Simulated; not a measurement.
# FeBiO3 under strain: Contact hyperfine fields

Cell: a diffraction structure from the COD, relaxed with PBE at fixed cell and then changed (z compressed by 2 %, ions relaxed).

```xyz
10
Lattice="5.5769 0.0000 0.0000 -2.7883 4.8299 0.0000 -0.0001 -3.2192 4.5251" Properties=species:S:1:pos:R:3 pbc="T T T"
Fe    1.5630    1.4099    3.5740
Fe   -1.2254    3.0195    1.3115
Bi    4.3514   -0.2003    2.1541
Bi    1.5629   -1.8099    4.4167
O     3.2367    1.8964    2.7146
O     0.3050    2.6161    2.7144
O     0.0326    4.2257    0.4519
O     1.1474   -0.2826    2.7144
O    -0.8099    1.3270    0.4519
O     2.6778    3.5060    0.4520
```

Atom numbers follow the list; atoms alike are taken as one site, whose name carries the number of the first.

Computed with an electronic-structure code: DFT, PBE, plane waves and PAW, scalar-relativistic, collinear spin, 420 eV cutoff, Γ-centred 7×8×7 k-points, Fermi–Dirac smearing 0.02 eV. Start moments as typed (μB): 5 on each Fe, none on the rest. The program fits them to the shells of the files, so those used differ somewhat.

B_c = (2μ₀/3)μB(ρ↑ − ρ↓), with the spin density averaged over the Thomson radius around the nucleus, 7.77 T per e/Å³, positive along the up direction of the run. The valence column is what the valence and semicore waves of the PAW files give as listed; the rest comes from solving these waves and the inner shells again in each spin's potential.

Q: Give the site moments and the Fermi-contact fields.

A: The cell's net moment is 0.00 μB. One atom of each set is listed; on Fe, Bi and O some atoms of the set carry the same values with the opposite sign.

| site | atom | m (μB) | B_c (T) | valence column (T) | rest (T) |
| --- | --- | --- | --- | --- | --- |
| Fe | 1 | 3.44 | -33.7 | 36.8 | -70.6 |
| Bi | 3 | 0.00 | 8.4 | 8.4 | 0.0 |
| O | 5 | 0.07 | 0.7 | 1.6 | -0.8 |

On Fe the field amounts to -9.8 T per μB of the site's moment: core polarisation sets it against the moment.

The moments were started parallel, and the run ended with some of them reversed. The magnetic order is the one that the run reached from its start moments, not necessarily the measured one. Spin–orbit coupling is left out, which matters on Bi. Semilocal functionals underestimate core polarisation, so for a given moment the contact field on a magnetic ion comes out too small, by up to a factor of two. Orbital and dipolar fields are left out; they are small for half-filled shells and for d³ or d⁸ ions in regular octahedra, but can rival the contact field on other open-shell ions. Fields under about 2 T can be off by more than a tenth.

The run behind this (10 atoms in its input) took 2.5 min of wall time on 4 threads of AMD EPYC 9R45 (Zen 5), with a peak memory of 3.1 GiB. Launch command: `dft run input.yaml --threads 4 --pin off --max-ram 8192MiB --backend cpu --events-out ev --progress --plain --runs-dir out`. The host was shared with other jobs. The program was a development build.
